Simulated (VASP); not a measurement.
## SiC (Moissanite 3C): time-dependent DFT spectra

Aim: the absorption of SiC (Moissanite 3C) from time-dependent DFT with and without exact exchange. The cell is of the zinc-blende type, one of the forms listed for this formula. The start is a cell from a database of measured crystal structures.

Main program and level: VASP 6.6.1; LDA; plane waves and PAW (Si, C), in the first sound run; inputs show where later runs differ.

### Step 1. Set-up

It takes space group F-43m (No. 216, cubic). The conventional cell has a = 4.358 Å, b = 4.358 Å, c = 4.358 Å, α = 90.00°, β = 90.00°, γ = 90.00°. Nearest to Si lie 4 C at 1.89 Å. C has 4 Si at 1.89 Å nearest. Farther neighbours are not listed.

### Step 2. Ground state at LDA

Many-body steps start from the orbitals of a self-consistent run, here LDA. EDIFF is tight for accurate orbitals, and a narrow smearing avoids fractional occupations.

The input, INCAR:

```
SYSTEM = SiC
PREC = Accurate
ENCUT = 420
EDIFF = 1E-08
NELM = 100
ISMEAR = 0
SIGMA = 0.01
LREAL = .FALSE.
ALGO = Normal
GGA = CA
NBANDS = 10
LORBIT = 11
LWAVE = .TRUE.
LCHARG = .FALSE.
KPAR = 4
```

The input, POSCAR:

```
SiC
1.0
    0.0000000000      2.1790000000      2.1790000000
    2.1790000000      0.0000000000      2.1790000000
    2.1790000000      2.1790000000      0.0000000000
Si C
1 1
Direct
    0.0000000000      0.0000000000      0.0000000000
    0.7500000000      0.7500000000      0.7500000000
```

The input, KPOINTS:

```
Automatic mesh
0
Gamma
6 6 6
0 0 0
```

The projector-augmented-wave data sets are Si and C (PBE family, release 64).

Run with:

```bash
$ mpirun -np 4 vasp_std
```

Output:

```text
[banner, memory and clock lines left out]
running    4 mpi-ranks, on    1 nodes
 distrk:  each k-point on    1 cores,    4 groups
 distr:  one band on    1 cores,    1 groups

 POSCAR found type information on POSCAR SiC
 POSCAR found :  2 types and       2 ions
|                                                                             |
|               ----> ADVICE to this user running VASP <----                  |
|                                                                             |
|     You enforced a specific xc type in the INCAR file but a different       |
|     [... a line on the potential file left out ...]
|     I HOPE YOU KNOW WHAT YOU ARE DOING!                                     |
|                                                                             |

 LDA part: xc-table for (Slater(with rela. corr.)+CA(PZ))
 , standard interpolation
 POSCAR, INCAR and KPOINTS ok, starting setup
 FFT: planning ... GRIDC
 FFT: planning ... GRID_SOFT
 FFT: planning ... GRID
 WAVECAR not read
 entering main loop
       N       E                     dE             d eps       ncg     rms          rms(c)
DAV:   1    -0.143325131454E+01   -0.14333E+01   -0.34549E+03   336   0.562E+02
DAV:   2    -0.180552326143E+02   -0.16622E+02   -0.15238E+02   396   0.103E+02
DAV:   3    -0.184932356522E+02   -0.43800E+00   -0.43745E+00   376   0.143E+01
DAV:   4    -0.184946138182E+02   -0.13782E-02   -0.13781E-02   370   0.999E-01
DAV:   5    -0.184946191710E+02   -0.53528E-05   -0.53527E-05   366   0.584E-02    0.821E+00
DAV:   6    -0.166659941803E+02    0.18286E+01   -0.69243E+00   332   0.126E+01    0.338E+00
DAV:   7    -0.165952126115E+02    0.70782E-01   -0.34930E-01   372   0.366E+00    0.162E+00
DAV:   8    -0.165754009165E+02    0.19812E-01   -0.28692E-02   328   0.106E+00    0.140E-01
DAV:   9    -0.165751474364E+02    0.25348E-03   -0.16649E-03   396   0.235E-01    0.837E-02
DAV:  10    -0.165751576482E+02   -0.10212E-04   -0.10971E-04   338   0.660E-02    0.243E-02
DAV:  11    -0.165751577622E+02   -0.11406E-06   -0.44278E-06   364   0.127E-02    0.917E-03
DAV:  12    -0.165751575681E+02    0.19417E-06   -0.47665E-07   340   0.386E-03    0.545E-04
DAV:  13    -0.165751575689E+02   -0.83833E-09   -0.83489E-09   236   0.606E-04
   1 F= -.16575158E+02 E0= -.16575158E+02  d E =-.229459E-39
 writing wavefunctions
```

Wall time 1.4 s (4 MPI ranks of Intel Xeon 6975P-C (Granite Rapids), shared host); peak memory 0.43 GiB.

Lines that name or quote the potential files are left out of all logs, and their timing lines are given in words.

From OUTCAR (step 2):

```text
ion  position               nearest neighbor table
   1  0.000  0.000  0.000-   2 1.89   2 1.89   2 1.89   2 1.89
   2  0.750  0.750  0.750-   1 1.89   1 1.89   1 1.89   1 1.89

  LATTYP: Found a face centered cubic cell.
 ALAT       =     4.3580000000

 Subroutine GETGRP returns: Found 24 space group operations
 (whereof 24 operations were pure point group operations)

The static configuration has the point symmetry T_d .

 Found     16 irreducible k-points:

   k-points           NKPTS =     16   k-points in BZ     NKDIM =     16   number of bands    NBANDS=     10

   dimension x,y,z NGX =    24 NGY =   24 NGZ =   24
   dimension x,y,z NGXF=    48 NGYF=   48 NGZF=   48

   ENCUT  =  420.0 eV  30.87 Ry    5.56 a.u.   5.15  5.15  5.15*2*pi/ulx,y,z

   NELECT =       8.0000    total number of electrons

 k-points in reciprocal lattice and weights: Automatic mesh
   0.00000000  0.00000000  0.00000000       0.005
   0.16666667  0.00000000  0.00000000       0.037
   0.33333333  0.00000000  0.00000000       0.037
   0.50000000  0.00000000  0.00000000       0.019
   0.16666667  0.16666667  0.00000000       0.028
   0.33333333  0.16666667  0.00000000       0.111
   0.50000000  0.16666667  0.00000000       0.111
  -0.33333333  0.16666667  0.00000000       0.111
  -0.16666667  0.16666667  0.00000000       0.056
[...]
-0.33333333  0.33333333  0.16666667       0.111
  -0.33333333  0.50000000  0.16666667       0.056

 average (electrostatic) potential at core
       1 -79.9338       2 -44.8115

 E-fermi :   8.0129

 k-point     1 :       0.0000    0.0000    0.0000
  band No.  band energies     occupation
      1      -7.4214      2.00000
      2       7.9224      2.00000
      3       7.9224      2.00000
      4       7.9224      2.00000
      5      14.1990      0.00000
      6      15.1064      0.00000
      7      15.1064      0.00000
      8      15.1064      0.00000
      9      22.4764      0.00000
    ...

 k-point     2 :       0.1667    0.0000    0.0000
  band No.  band energies     occupation
      1      -6.8796      2.00000
      2       5.5599      2.00000
      3       7.5883      2.00000
      4       7.5883      2.00000
      5      14.2201      0.00000
      6      15.6290      0.00000
      7      15.6290      0.00000
      8      16.1997      0.00000
      9      20.8863      0.00000
    ...

 k-point     3 :       0.3333    0.0000    0.0000
  band No.  band energies     occupation
      1      -5.3398      2.00000
      2       1.7429      2.00000
      3       7.0681      2.00000
      4       7.0681      2.00000
      5      13.5625      0.00000
      6      15.4678      0.00000
      7      15.4678      0.00000
      8      17.7135      0.00000
      9      22.1589      0.00000
    ...

  Total       -0.4624482     -0.4624482     -0.4624482      0.0000000      0.0000000      0.0000000
  in kB      -35.8073368    -35.8073368    -35.8073368      0.0000000      0.0000000      0.0000000
  external PRESSURE =     -35.8073368 kB  Pullay stress =       0.0000000 kB

  energy-cutoff  :      420.00
  volume of cell :       20.69
      direct lattice vectors                 reciprocal lattice vectors
     0.000000000  2.179000000  2.179000000    -0.229463056  0.229463056  0.229463056
     2.179000000  0.000000000  2.179000000     0.229463056 -0.229463056  0.229463056
     2.179000000  2.179000000  0.000000000     0.229463056  0.229463056 -0.229463056

 POSITION                                       TOTAL-FORCE (eV/Angst)
 -----------------------------------------------------------------------------------
      0.00000      0.00000      0.00000        -0.000000     -0.000000     -0.000000
      3.26850      3.26850      3.26850         0.000000      0.000000      0.000000
 -----------------------------------------------------------------------------------
    total drift:                               -0.000000     -0.000000     -0.000000

  FREE ENERGIE OF THE ION-ELECTRON SYSTEM (eV)
  ---------------------------------------------------
  free  energy   TOTEN  =       -16.5751575689 eV

  energy  without entropy=      -16.5751575689  energy(sigma->0) =      -16.57515757

 total charge
# of ion       s       p       d       tot
------------------------------------------
    1        0.706   0.975   0.000   1.681
    2        0.823   1.714   0.000   2.537
--------------------------------------------------
tot          1.529   2.689   0.000   4.218

[... 3 further parts left out ...]
```

The gap is read on the k-mesh alone, so it is an upper bound where the band edges lie off the mesh. The PAW data sets were made with PBE, though LDA sets exist; this is a small mismatch.

A gap read on the k-mesh alone can miss the band edges.

This step gave:

```
free energy (TOTEN)            : -16.58 eV
Fermi energy                   : 8.013 eV
pressure                       : -3.581 GPa
gap on the k-mesh              : 1.298 eV
least direct gap on the k-mesh : 4.514 eV
```

### Step 3. Empty bands, functional LDA

ALGO = Exact diagonalises the converged Hamiltonian in one step, and LOPTICS writes the k-derivatives of the orbitals (WAVEDER), which give the transition dipoles.

The input, INCAR:

```
SYSTEM = SiC
PREC = Accurate
ENCUT = 420
ISMEAR = 0
SIGMA = 0.01
LREAL = .FALSE.
GGA = CA
NBANDS = 20
ALGO = Exact
NELM = 1
LWAVE = .TRUE.
LCHARG = .FALSE.
LOPTICS = .TRUE.
NEDOS = 1000
CSHIFT = 0.1
```

POSCAR is that of step 2.

KPOINTS is that of step 2.

Run with:

```bash
$ mpirun -np 4 vasp_std
```

Output:

```text
[banner, memory and clock lines left out]
running    4 mpi-ranks, on    1 nodes
 distrk:  each k-point on    4 cores,    1 groups
 distr:  one band on    1 cores,    4 groups

 POSCAR found type information on POSCAR SiC
 POSCAR found :  2 types and       2 ions
 [... a notice as in an earlier step ...]

 LDA part: xc-table for (Slater(with rela. corr.)+CA(PZ))
 , standard interpolation
 found WAVECAR, reading the header
  number of bands has changed, file:    10 present:    20
  trying to continue reading WAVECAR, but it might fail
 POSCAR, INCAR and KPOINTS ok, starting setup
 FFT: planning ... GRIDC
 FFT: planning ... GRID_SOFT
 FFT: planning ... GRID
 reading WAVECAR
 random initialization beyond band           10
 the WAVECAR file was read successfully
 initial charge from wavefunction
 entering main loop
       N       E                     dE             d eps       ncg     rms          rms(c)
DIA:   1    -0.165751575702E+02   -0.16575E+02    0.00000E+00     0   0.000E+00
   1 F= -.16575158E+02 E0= -.16575158E+02  d E =-.752913E-16
 writing wavefunctions
 optical routines
 imaginary and real dielectric function
 recalculating local potential from charge density
 direction            1
 direction            2
 direction            3
```

Run time: 2.2 s. Hardware: 4 MPI ranks; peak memory 0.46 GiB.

Parts of OUTCAR (step 3):

```text
The static configuration has the point symmetry T_d .

 Found     16 irreducible k-points:

   k-points           NKPTS =     16   k-points in BZ     NKDIM =     16   number of bands    NBANDS=     20

   NELECT =       8.0000    total number of electrons

 E-fermi :   7.9751

 k-point     1 :       0.0000    0.0000    0.0000
  band No.  band energies     occupation
      1      -7.4213      2.00000
      2       7.9225      2.00000
      3       7.9225      2.00000
      4       7.9225      2.00000
      5      14.1991      0.00000
      6      15.1064      0.00000
      7      15.1064      0.00000
      8      15.1064      0.00000
      9      22.4764      0.00000
    ...

 k-point     2 :       0.1667    0.0000    0.0000
  band No.  band energies     occupation
      1      -6.8796      2.00000
      2       5.5599      2.00000
      3       7.5883      2.00000
      4       7.5883      2.00000
      5      14.2202      0.00000
      6      15.6290      0.00000
      7      15.6290      0.00000
      8      16.1997      0.00000
      9      20.8863      0.00000
    ...

  Total       -0.4625490     -0.4625490     -0.4625490      0.0000000      0.0000000     -0.0000000
  in kB      -35.8151391    -35.8151391    -35.8151391      0.0000000      0.0000000     -0.0000000
  external PRESSURE =     -35.8151391 kB  Pullay stress =       0.0000000 kB

 POSITION                                       TOTAL-FORCE (eV/Angst)
 -----------------------------------------------------------------------------------
      0.00000      0.00000      0.00000        -0.000000      0.000000     -0.000000
      3.26850      3.26850      3.26850         0.000000     -0.000000      0.000000
 -----------------------------------------------------------------------------------
    total drift:                               -0.000000     -0.000000     -0.000000

  FREE ENERGIE OF THE ION-ELECTRON SYSTEM (eV)
  ---------------------------------------------------
  free  energy   TOTEN  =       -16.5751575702 eV

  energy  without entropy=      -16.5751575702  energy(sigma->0) =      -16.57515757

 plasma frequency squared (from intraband transitions) (eV^2)
  --------------------------------------------------------------------------------------
       0.000       0.000      -0.000
       0.000       0.000       0.000
      -0.000       0.000       0.000

[... 7 parts as in an earlier step ...]

[... 5 further parts left out ...]
```

WAVECAR now holds 20 bands for 8 electrons. Its independent-particle dielectric tensor has xx, yy, zz = 7.9, 7.9, 7.9 on this mesh, which isn't tested for convergence in mesh or bands and lacks local fields.

### Step 4. Casida equation on LDA

This step: time-dependent LDA, Casida form; plane waves and PAW (Si, C) (VASP 6.6.1).

The Casida equation, in the Tamm-Dancoff approximation (ANTIRES = 0), couples the pairs by a local exchange-correlation kernel; a semilocal kernel is short-ranged. On this coarse mesh the spectra break into peaks of single stars of k points, and those at the smallest gap weigh too much.

The input, INCAR:

```
SYSTEM = SiC
PREC = Accurate
ENCUT = 420
ISMEAR = 0
SIGMA = 0.01
LREAL = .FALSE.
GGA = CA
NBANDS = 20
ALGO = TDHF
NBANDSO = 4
NBANDSV = 4
OMEGAMAX = 25
NEDOS = 1000
CSHIFT = 0.1
PRECFOCK = Fast
LWAVE = .FALSE.
LCHARG = .FALSE.
ANTIRES = 0
LFXC = .TRUE.
LADDER = .FALSE.
```

POSCAR is that of step 3.

KPOINTS is that of step 3.

Run with:

```bash
$ mpirun -np 4 vasp_std
```

Output:

```text
[banner, memory and clock lines left out]
running    4 mpi-ranks, on    1 nodes
 distrk:  each k-point on    4 cores,    1 groups
 distr:  one band on    1 cores,    4 groups

 POSCAR found type information on POSCAR SiC
 POSCAR found :  2 types and       2 ions
|                                                                             |
|               ----> ADVICE to this user running VASP <----                  |
|                                                                             |
|     You enforced a specific xc type in the INCAR file but a different       |
|     [... a line on the potential file left out ...]
|     I HOPE YOU KNOW WHAT YOU ARE DOING!                                     |
|                                                                             |

|                                                                             |
|           W    W    AA    RRRRR   N    N  II  N    N   GGGG   !!!           |
|           W    W   A  A   R    R  NN   N  II  NN   N  G    G  !!!           |
|           W    W  A    A  R    R  N N  N  II  N N  N  G       !!!           |
|           W WW W  AAAAAA  RRRRR   N  N N  II  N  N N  G  GGG   !            |
|           WW  WW  A    A  R   R   N   NN  II  N   NN  G    G                |
|           W    W  A    A  R    R  N    N  II  N    N   GGGG   !!!           |
|                                                                             |
|     The default for ENCUTGWSOFT is different in this version of VASP.       |
|     please manually set ENCUTGWSOFT =280 in the INCAR file.                 |
|                                                                             |

 LDA part: xc-table for (Slater(with rela. corr.)+CA(PZ))
 , standard interpolation
 found WAVECAR, reading the header
 POSCAR, INCAR and KPOINTS ok, starting setup
 FFT: planning ... GRIDC
 FFT: planning ... GRID_SOFT
 FFT: planning ... GRID
 reading WAVECAR
 the WAVECAR file was read successfully
 initial charge from wavefunction
 available memory per node:     90.96 GB, setting MAXMEM to     93146

 The Fermi energy was updated, please check that it is located mid-gap
 values below the HOMO (VB) or above the LUMO (CB) will cause erroneous energies
 E-fermi :   8.5716

 the WAVEDER file was read successfully
 responsefunction array rank=     232
 LDA part: xc-table for (Slater(with rela. corr.)+CA(PZ))
 , standard interpolation

 min. memory requirement per mpi rank     51.3 MB, per node    205.3 MB

 Doing            0  frequencies on each core in blocks of            0
 parallelization over k-points
 Using distributed matrix
 Using distributed eigensolver
 allocating two-electron 4 orbital integral table    4    4    4    4
 BSE setting up matrix
 available memory per node:     90.91 GB, setting MAXMEM to     93086
 Calculate matrix elements of the BSE Hamiltonian:
 Workload is divided into blocks of two-electron 4 orbital integrals computed in
  parallel.
 Each block/integral has dimensions  of (   4,   4,   4,   4) orbitals
 Total number of blocks/integrals:                23436
 Number of spins:                                     1
 Number of kpoints:                                 216
 Spin channel:                                        1
  Number of blocks of unoccupied bands:               1
  Number of blocks of occupied bands:                 1
 Number of rows/columns of blocks:                  216

                                                        Time (sec)
               Integrals                 Ranks       Real         CPU
  [         1 -        864/     23436]     4         0.13        0.00
  [       865 -       1728/     23436]     4         0.27        0.00
  [      1729 -       2592/     23436]     4         0.40        0.00
  [      2593 -       3456/     23436]     4         0.53        0.00
  [      3457 -       4320/     23436]     4         0.66        0.00
  [      4321 -       5184/     23436]     4         0.79        0.00
  [      5185 -       6048/     23436]     4         0.92        0.00
  [      6049 -       6912/     23436]     4         1.06        0.00
  [      6913 -       7776/     23436]     4         1.19        0.00
  [      7777 -       8640/     23436]     4         1.32        0.00
  [      8641 -       9504/     23436]     4         1.44        0.00
  [      9505 -      10368/     23436]     4         1.57        0.00
  [     10369 -      11232/     23436]     4         1.70        0.00
  [     11233 -      12096/     23436]     4         1.83        0.00
  [     12097 -      12960/     23436]     4         1.95        0.00
  [     12961 -      13824/     23436]     4         2.08        0.00
  [     13825 -      14688/     23436]     4         2.21        0.00
  [     14689 -      15552/     23436]     4         2.34        0.00
  [     15553 -      16416/     23436]     4         2.48        0.00
  [     16417 -      17280/     23436]     4         2.61        0.00
  [     17281 -      18144/     23436]     4         2.75        0.00
  [     18145 -      19008/     23436]     4         2.89        0.00
  [     19009 -      19872/     23436]     4         3.02        0.00
  [     19873 -      20736/     23436]     4         3.15        0.00
  [     20737 -      21600/     23436]     4         3.28        0.00
  [     21601 -      22464/     23436]     4         3.41        0.00
  [     22465 -      23328/     23436]     4         3.54        0.00
  [     23329 -      23436/     23436]     4         3.57        0.00

 BSE redistributing all elements
 BSE diagonalizing matrix PDSYEVX_ZHEEVX_DESC
 BSE calculating oscillator strength
```

It took 15 s on 4 MPI ranks; peak memory 1.2 GiB.

OUTCAR, selected parts (step 4):

```text
The static configuration has the point symmetry T_d .

 Found     16 irreducible k-points:

   k-points           NKPTS =     16   k-points in BZ     NKDIM =    216   number of bands    NBANDS=     20

   NELECT =       8.0000    total number of electrons

 E-fermi :   8.5716

[... 7 parts as in an earlier step ...]
```

This step gave:

```
lowest excitation : 4.514 eV
```

The imaginary dielectric function, xx has structure finer than the step of the table below, so its rows give means over 1 eV, whole bins alone (the curve runs from 0 to 25 eV). Peaks (eV: height): 5.5: 21.9, 5.9: 13.8, 6.6: 48.9, 8.4: 15.3, 11.0: 11.0.

From 4 filled and 4 empty bands alone, without any pair above OMEGAMAX = 25 eV, so strength is missing wherever others contribute; lines are broadened by CSHIFT, which also makes the tail under the first line. Table of imaginary dielectric function, xx by photon energy; means over each step:

photon energy (eV), imaginary dielectric function, xx and a bar:
```
        1        0.0 
        2        0.1 
        3        0.2 
        4        1.0 ##
        5        6.9 ###########
        6       12.4 ####################
        7       18.7 ##############################
        8        9.9 ################
        9        7.0 ###########
       10        4.7 ########
       11        8.0 #############
       12        3.4 #####
       13        1.2 ##
       14        0.8 #
       15        0.8 #
       16        0.6 #
       17        0.4 #
       18        0.2 
       19        0.2 
       20        0.1 
       21        0.1 
       22        0.1 
       23        0.0 
       24        0.0
```

The lowest excitation lies at 4.514 eV, +0 meV against the direct gap of these orbitals. It is dark; the first state with over 2 % of the strongest strength among the lowest 40 lies at 4.518 eV. Peak heights aren't converged with the mesh, least of all at the onset.

(Continued in part 2 of 3.)

[Lines on the potential files, build, host, timing and source positions are cut from VASP's logs without a mark.]

[Logs are printed without paths, hosts, clocks, repeated set-up lines and the standing remarks that a program may print on its own settings, such as how far it seeks lower states.]

[Hosts, paths, dates, database ids (printed as entryN), source tags and the programs' standing remarks are cut or masked in the printed files.]

[Pressures printed for these runs are not shown converged in the cutoff: they can be off by several GPa and have the wrong sign.]

[In band tables of VASP the shares of atoms and orbitals are scaled to a sum of 1 inside the atoms' spheres.]
